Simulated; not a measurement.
Charge transition levels of H started at a second open point in bixbyite In2O3 (first site at 0.500, 0.500, 0.500 in fractions of the cell)

Supercell of 81 atoms (a = 10.161 Å, b = 10.161 Å, c = 10.161 Å, α = 90.00°, β = 90.00°, γ = 90.00°), the single k point (¼, ¼, ¼) without its symmetry partners, the program with PAW and plane waves, without spin–orbit coupling. Each charge state was relaxed with PBEsol; other functionals are single points on PBEsol atoms unless said otherwise; where several starts ran, each row takes the lowest. The valence top and gap of the host come from its small cell on a dense mesh, with the band extrema sought between the mesh points, lined up by the mean potential. Energies hold the monopole and alignment terms (assumed dielectric constant 9) and put the Fermi level at the host's valence top.

PBEsol (host gap 1.04 eV):

```tsv
charge	energy less that of q = +1 (eV)	moment (μB)	nearest atoms to the placed atom or the middle of the vacant sites (Å)
+1	0.000	0 (no spin)	O 0.99, O 2.22, O 2.27, In 2.30, In 2.31, In 2.32
0	3.452	1.0	O 2.30, O 2.30, O 2.30, In 2.31, In 2.31, In 2.31
−1*	4.918	0 (no spin)	In 2.12, In 2.12, In 2.12, O 2.34, O 2.34, O 2.34
```

Where do the PBEsol transition levels lie? A level (q/q′) is [E(q′) − E(q)]/(q − q′).

Among the charges computed, from the valence top: (+1/−1) at 2.46 eV (with a starred state), above the gap. The state 0 is never the lowest among those computed.

HSE06 (atoms relaxed with HSE06) (host gap 2.59 eV):

| charge | energy less that of q = +1 (eV) | moment (μB) | nearest atoms to the placed atom or the middle of the vacant sites (Å) |
| --- | --- | --- | --- |
| +1 | 0.000 | 0 (no spin) | O 0.97, O 2.23, O 2.26, In 2.29, In 2.30, In 2.32 |
| 0 | 4.661 | 1.0 | O 2.31, O 2.31, O 2.31, In 2.32, In 2.32, In 2.32 |
| −1 | 7.021 | 0 (no spin) | In 2.09, In 2.09, In 2.09, O 2.35, O 2.35, O 2.35 |

Where do the HSE06 (atoms relaxed with HSE06) transition levels lie? A level (q/q′) is [E(q′) − E(q)]/(q − q′).

Among the charges computed, from the valence top: (+1/−1) at 3.51 eV, above the gap. The state 0 is never the lowest among those computed.

* the charge sits partly or wholly in a band of the host, so this cell can't place a level with this state, and a match or miss with it says little.

A level within a few tenths of an eV of an edge may be shallow, or near the edge only because that functional's gap is too small. A cell of this size at one k point can't place a shallow carrier.

Semilocal functionals tend to spread a hole or an electron that a hybrid traps.

Each state relaxed from few starts and may have missed a lower structure; the structure can change with the charge, also beyond the atoms listed.

By PBEsol the host's top filled band at this k point lies 0.03 eV below the valence top and its lowest empty band 1.07 eV above the conduction edge. A charge in those bands shifts the levels by as much, and the point-charge term doesn't apply to it.

A level outside the gap means that one of its two charge states isn't stable for a Fermi level in the gap, in this cell.

Hydrogen changes its chemical character with charge. As H⁺ it binds to an oxygen lone pair, with an O–H distance of 0.97 Å in HSE06, typical of hydroxide. As H⁻ it turns to indium instead, and its 2.09 Å contacts are too long for ordinary terminal In–H bonds, which suggests a bridging, largely ionic hydride. Neutral hydrogen gains neither the hydroxide bond nor the full electrostatic attraction of a hydride to the cations, which probably explains why it is never the lowest state.

The HSE06 (+1/−1) crossing above the gap favours H⁺ over the other computed states for Fermi levels within the gap. This fits the known donor behaviour of interstitial hydrogen in In2O3, whose low-lying, In 5s-derived conduction band readily accepts the electron. The neutral solution, with its spin and its distance from oxygen, looks more like a trapped hydrogen atom than a proton with a conduction electron, so its energy is no measure of the donor's ionization energy. How much hydrogen the oxide would take up remains open.

Wall time of the runs, where recorded: PBEsol single point (5 runs), 1.5 to 18 s each on 7 to 8 threads, plus one NVIDIA GB300 GPU for 4 of the runs; PBEsol relaxation (3 runs, 81 atoms), 9.6 to 32 s each on one NVIDIA GB200 or GB300 GPU, with 8 threads; HSE06 single point (4 runs), 2.8 to 25 s each on one NVIDIA GB300 GPU, with 8 threads; HSE06 relaxation (5 runs, 80 to 81 atoms), 36 s to 2 min each on one NVIDIA GB200 or GB300 GPU, with 8 threads. They ran on 7 to 8 threads of Arm Neoverse V2, plus one NVIDIA GB200 or GB300 GPU for 16 of the runs. Launch command of the longest: `dft run in.yaml --threads 8 --pin off --max-ram 118750MiB --runs-dir r --events-out ev --progress --plain --backend cuda --devices 0,`. This isn't a like-for-like benchmark. The machines were shared, so the times are rough. The program was a development build.
